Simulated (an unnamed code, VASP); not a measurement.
**ZrH2 in VASP and in the unnamed code**

File INCAR:

```
PREC = Accurate
ENCUT = 520
EDIFF = 1E-6
ISMEAR = 0
SIGMA = 0.1
LREAL = False
LASPH = True
NELM = 100
ALGO = Fast
ISIF = 2
LWAVE = False
LCHARG = False
GGA = PE
NBANDS = 14
```

KPOINTS

```
Automatic mesh
0
Gamma
  6 6 6
```

File POSCAR:

```
ZrH2
1.0
    2.8532442100      0.0000000000      0.0000000000
    0.0000000000      2.8532442100      0.0000000000
    0.0000000000      0.0000000000      3.5973783300
Zr H
1 2
Direct
    0.5000000000      0.5000000000      0.5000000000
    0.0000000000      0.0000000000      0.5000000000
    0.0000000000      0.0000000000      0.0000000000
```

Input for the unnamed code:

```yaml
crystal:
  lattice:
    - [2.85324421, 0.0, 0.0]
    - [0.0, 2.85324421, 0.0]
    - [0.0, 0.0, 3.59737833]
  atoms:
    - { symbol: Zr, position: [0.5, 0.5, 0.5] }
    - { symbol: H, position: [0.0, 0.0, 0.5] }
    - { symbol: H, position: [0.0, 0.0, 0.0] }
basis:
  ecutwfc: 420
kpoints:
  mp_grid: { grid: [6, 6, 6] }
hamiltonian:
  xc: pbe
scf:
  occupations: { method: gaussian, width: 0.1 }
  lower_state_search: "off"
output:
  forces: true
  stress: true
  eigenvalues: true
```

Alike in both runs: task single point; functional PBE; k mesh 6 × 6 × 6; occupations gaussian, width 0.1 eV; no spin polarisation.

```csv
,VASP,unnamed code
version,VASP 6.6.1,unnamed code
potentials or method,"VASP PAW PBE potentials, release 64 (Zr_sv, H)","scalar-relativistic, plane waves, PAW"
plane-wave cutoff (eV),520,420
valence electrons in the cell,14,14
```

```tsv
	VASP	unnamed code	unnamed code less VASP
gap on the k mesh at the Fermi level (eV)	none	none	-
pressure (GPa)	6.9	6.9	+0.03
largest component of the traceless stress (GPa)	18.51	18.41	-0.103
```

A gap of «none» marks a metal or a gap that the smearing closes. The functional is the same, so the differences come from potentials, cutoffs and numerics.

Caveats: the k mesh is coarse (spacing up to 0.37 Å⁻¹), so the values aren't converged.

Run times:

- unnamed code: 1.1 s of wall time on 1 thread of an Intel Xeon Platinum 8259CL (Skylake/Cascade Lake), started by `dft run input.yaml --threads 1 --pin off --max-ram 2048MiB --backend cpu --events-out ev --progress --plain --runs-dir out`.

Each run was timed once on a host shared with other jobs, which can slow it. A run may also have computed things that aren't shown. The unnamed code was a development build.
